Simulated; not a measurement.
Theory: DFT PBE, scalar-relativistic, plane waves, PAW. All cells share a 420 eV cutoff and Γ-centred k meshes spaced at most about 0.3 Å⁻¹ (about 0.25 or finer for metals, 2π included). No spin polarisation.

Each guess is relaxed in cell and atoms at zero pressure, on a coarse mesh first where it starts far from rest and then on a converged one. The steps can't lower the symmetry of the start, but it can rise. Energies are static (0 K, no zero-point motion).

Two unrelaxed guesses for Cd2Se3S:

A.

```
CELL_PARAMETERS angstrom
5.92620 0.00000 0.00000
-2.96310 5.13224 0.00000
0.00000 0.00000 6.14293
ATOMIC_POSITIONS crystal
Cd 0.33333 0.66667 0.19000
Cd 0.66667 0.33333 0.81000
Se 0.50000 0.50000 0.00000
Se 0.50000 0.00000 0.00000
Se 0.00000 0.50000 0.00000
S 0.00000 0.00000 0.50000
```

B.

```
CELL_PARAMETERS angstrom
3.43256 1.98179 4.05927
-3.43256 1.98179 4.05927
0.00000 -3.96358 4.05927
ATOMIC_POSITIONS crystal
Cd 0.72803 0.72803 0.72803
Cd 0.27197 0.27197 0.27197
Se 0.50000 0.50000 0.00000
Se 0.00000 0.50000 0.50000
Se 0.50000 0.00000 0.50000
S 0.00000 0.00000 0.00000
```

Question: Where do they end, and which end is lower?

Answer: A ends lower, by 96 meV/atom. A: P-3m1 at 31.1 Å³/atom → P-3m1 at 25.0 Å³/atom; B: R-3m at 27.6 Å³/atom → R-3m at 25.4 Å³/atom. Counting S or Se atoms around Cd (for each partner element, those within 1.25 times its shortest distance or 1.15 times the sum of covalent radii, where it is the nearest in units of that sum or under 1.3), the end of A has Cd 6 and the end of B has Cd 4. The end of A holds Se–Se nets (shortest 2.64 Å); in the end of B the shortest Se–Se distance is 3.06 Å. End of A. Conventional cell: a = 5.272 Å, c = 6.235 Å. Cd is surrounded by 3 Se at 3.00 Å, 3 S at 3.09 Å and 3 Cd at 3.23 Å; Se is surrounded by 4 Se at 2.64 Å and 2 Cd at 3.00 Å; around S lie 6 Cd at 3.09 Å. End of B. Conventional cell: a = 6.119 Å, c = 14.092 Å. Cd has 1 S at 2.52 Å and 3 Se at 2.80 Å; Se is surrounded by 2 Cd at 2.80 Å, 4 Se at 3.06 Å and 2 S at 3.06 Å; S has 2 Cd at 2.52 Å and 6 Se at 3.06 Å.

Ends held by symmetry can be saddle points. Neither end is the lowest form computed: that has space group P-4m2 (No. 115) and lies 264 meV/atom below the better end. Even the lowest of the cells shown lies +0.16 eV/atom against the elements. Some candidate types were left out of the draw beforehand, so a known form may be missing.
